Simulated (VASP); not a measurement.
# BeS: G0W0 on PBE, by tags set

BeS, F-43m (no. 216), 2 atoms in the cell. PBE, GW; PAW potentials S_GW, Be_GW (PBE set).

| Tags set | Quasiparticle gap on the mesh (eV) | Gap of the starting point on the mesh (eV) | Quasiparticle gap at the zone centre (eV) | Starting gap at the zone centre (eV) | Correction of the gap between the band edges on the mesh (eV) | Time (s) |
|---|---|---|---|---|---|---|
| defaults | 5.14 | 3.80 | 7.26 | 5.61 | 1.34 | 6.4 |
| LPEAD=True | 5.42 | 3.80 | 7.53 | 5.61 | 1.62 | 6.6 |
| LOPTICS=False | 8.65 | 3.80 | 10.74 | 5.61 | 4.86 | 6.1 |
| LNABLA=True | 5.14 | 3.80 | 7.26 | 5.61 | 1.34 | 6.4 |

Limits: the gaps are those between levels on the mesh, so a band edge that lies off it isn't seen; an odd mesh misses the points of the zone boundary, where band edges often lie; row 3: the long-wave limit of the screening is missing, so the gap is far too large.

## Input of the first row

INCAR.step1:
```
SYSTEM = BeS
PREC = Accurate
ENCUT = 300
ISMEAR = 0
SIGMA = 0.05
LASPH = .TRUE.
LREAL = .FALSE.
GGA = PE
ALGO = Normal
EDIFF = 1E-8
NELM = 150
LWAVE = .TRUE.
LCHARG = .FALSE.
KPAR = 4
```

INCAR.step2, as INCAR.step1 but for:
```
- ALGO = Normal
- NELM = 150
+ ALGO = Exact
+ NELM = 1
+ ISTART = 1
+ NBANDS = 136
+ LOPTICS = .TRUE.
```

INCAR.step3:
```
SYSTEM = BeS
PREC = Accurate
ENCUT = 300
ISMEAR = 0
SIGMA = 0.05
LASPH = .TRUE.
LREAL = .FALSE.
GGA = PE
ALGO = EVGW0
NBANDS = 136
NBANDSGW = 8
ENCUTGW = 160
NOMEGA = 96
PRECFOCK = Fast
ISTART = 1
LWAVE = .FALSE.
LCHARG = .FALSE.
NELMGW = 1
OMEGAMAX = 20
KPAR = 4
```

KPOINTS:
```
k-points
0
Gamma
  3 3 3
```

POSCAR:
```
BeS
1.0
    0.0000000000      2.4250000000      2.4250000000
    2.4250000000      0.0000000000      2.4250000000
    2.4250000000      2.4250000000      0.0000000000
S Be
1 1
Direct
    0.7500000000      0.7500000000      0.7500000000
    0.0000000000      0.0000000000      0.0000000000
```

Commands (each step's output is kept before the next begins):
```
cat potpaw_PBE.64/S_GW/POTCAR potpaw_PBE.64/Be_GW/POTCAR > POTCAR
cp INCAR.step1 INCAR
mpirun -np 4 vasp_std > vasp.out
cp INCAR.step2 INCAR
mpirun -np 4 vasp_std > vasp.out
cp INCAR.step3 INCAR
mpirun -np 4 vasp_std > vasp.out
```

Changes of the last row against the first:
```
(step 2)
+ LNABLA = True
```

VASP 6.6.1 took 6.4 s on 4 cores (Intel Xeon 6975P-C (Granite Rapids)), a shared host.
